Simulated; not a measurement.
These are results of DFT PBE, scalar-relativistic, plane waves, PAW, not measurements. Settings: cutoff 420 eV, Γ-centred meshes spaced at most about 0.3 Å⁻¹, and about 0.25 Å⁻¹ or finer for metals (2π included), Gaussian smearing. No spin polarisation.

These are static total energies at zero pressure.

Task: Which of these relaxed structures of Y4F3 is the lowest in energy?
1.

Space group P-43m (No. 215). a = 5.437 Å, b = 5.437 Å, c = 5.437 Å, α = 90.00°, β = 90.00°, γ = 90.00°
```
atom  site  symmetry       x       y       z
   Y    4e       .3m  0.7526  0.2474  0.2474
   F    3d     -42.m  0.0000  0.0000  0.5000
```

2.

Space group P4/nmm:1 (No. 129). a = 3.868 Å, b = 3.868 Å, c = 21.293 Å, α = 90.00°, β = 90.00°, γ = 90.00°
| atom | site | symmetry | x | y | z |
| --- | --- | --- | --- | --- | --- |
| Y | 2c | 4mm | 0.0000 | 0.5000 | 0.6594 |
| Y | 2c | 4mm | 0.5000 | 0.0000 | 0.5530 |
| Y | 2c | 4mm | 0.5000 | 0.0000 | 0.7599 |
| Y | 2c | 4mm | 0.0000 | 0.5000 | 0.9249 |
| F | 4f | 2mm. | 0.5000 | 0.5000 | 0.8793 |
| F | 2a | -4m2 | 0.5000 | 0.5000 | 0.0000 |

3.

Space group P-42m (No. 111). a = 5.409 Å, b = 5.409 Å, c = 5.333 Å, α = 90.00°, β = 90.00°, γ = 90.00°
| atom | site | symmetry | x | y | z |
| --- | --- | --- | --- | --- | --- |
| Y | 4n | ..m | 0.2543 | 0.2543 | 0.2527 |
| F | 1a | -42m | 0.0000 | 0.0000 | 0.0000 |
| F | 1c | -42m | 0.0000 | 0.0000 | 0.5000 |
| F | 1d | -42m | 0.5000 | 0.5000 | 0.0000 |

Result: 3. The next of these, cell 2, lies 25 meV/atom higher. Counting F atoms around Y (those within 1.25 times the shortest such distance or 1.15 times the sum of covalent radii; the shortest distance is added where it is long for a bond; a slash parts the counts of unlike sites): cell 3 has Y 3; cell 2 has Y 4 from 3.2 Å/4 from 5.1 Å/4 from 7.2 Å/4+4; cell 1 has Y 3. All come from invented guesses.

The k mesh leaves some 4 meV/atom of noise in the energy of each metallic cell. In P-42m, P-43m an odd number of electrons in the primitive cell allows no gap without spin; a larger cell or a magnetic state could open one. A magnetic state wasn't ruled out in cells without spin, among them P-42m, P-43m. Cells relaxed within their symmetry can be saddle points. Some candidate types were left out of the draw beforehand, so a known form may be missing.
